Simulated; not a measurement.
**KAcTe2 (NaFeO2-type structure)**

Computed with an electronic-structure code (plane waves, PAW, 600 eV cutoff): r²SCAN, scalar-relativistic, no spin polarisation, 6×6×6 k-mesh, Gaussian smearing of 0.05 eV. The datasets are the program's generated set soft_2.

```
CELL_PARAMETERS angstrom
2.42347 1.39919 8.19905
-2.42347 1.39919 8.19905
0.00000 -2.79839 8.19905
ATOMIC_POSITIONS crystal
K 0.50000 0.50000 0.50000
Ac 0.00000 0.00000 0.00000
Te 0.25829 0.25829 0.25829
Te 0.74171 0.74171 0.74171
```

The start was a prototype's sites filled with these elements, not a measured cell.

Elastic constants come from the stress of slightly strained cells with relaxed atoms, in GPa, Voigt order xx, yy, zz, yz, xz, xy in the Cartesian frame of the vectors above.

```
51.6 14.8 15.3  5.9  0.0  0.0
14.8 51.6 15.3 -5.9  0.0  0.0
15.3 15.3 33.5  0.0  0.0  0.0
 5.9 -5.9  0.0 16.2  0.0  0.0
 0.0  0.0  0.0  0.0 16.2  5.9
 0.0  0.0  0.0  0.0  5.9 18.4
```

Work out the Voigt, Reuss and Hill moduli.

Voigt: K = (C11 + C22 + C33 + 2(C12 + C13 + C23))/9 = 25 GPa, G = (C11 + C22 + C33 − C12 − C13 − C23 + 3(C44 + C55 + C66))/15 = 16.2 GPa. Reuss, from the compliances S = C⁻¹: K = 24 GPa, G = 14.3 GPa. Hill means: K = 25 GPa, G = 15.3 GPa.

And Young's modulus, Poisson's ratio, Pugh's ratio and the anisotropy?

E = 9KG/(3K + G) = 38 GPa, ν = (3K − 2G)/(6K + 2G) = 0.24, K/G = 1.62 (under the 1.75 that Pugh's rule, made for metals, takes as the line between brittle and ductile), universal anisotropy index 5G_V/G_R + K_V/K_R − 6 = 0.71. The eigenvalues of C are 11.3, 13.2, 23, 23, 40, 77 GPa, all positive.

What sound velocities and Debye temperature follow for a polycrystal?

With a density of 5.189 g/cm³ (mean mass 130.3 u, 41.70 Å³/atom), K = 24.80 and G = 15.25 GPa from the unrounded constants, v_l = √((K + 4G/3)/ρ) = 2950 m/s and v_t = √(G/ρ) = 1710 m/s. The mean [(1/v_l³ + 2/v_t³)/3]^(−1/3) is 1900 m/s, and θ_D = (ħ/k_B)(6π²/V)^(1/3) v_m ≈ 160 K, with V the volume an atom. This is the low-temperature, elastic estimate.

The equation of state, an independent route, gives B0 = 24 GPa; its match is the Reuss value, 24 GPa, which holds for uniform pressure.

It took about 40 core-minutes on a shared host.

 Scalar-relativistic only: spin–orbit splittings of the heavy atoms' levels are missing.
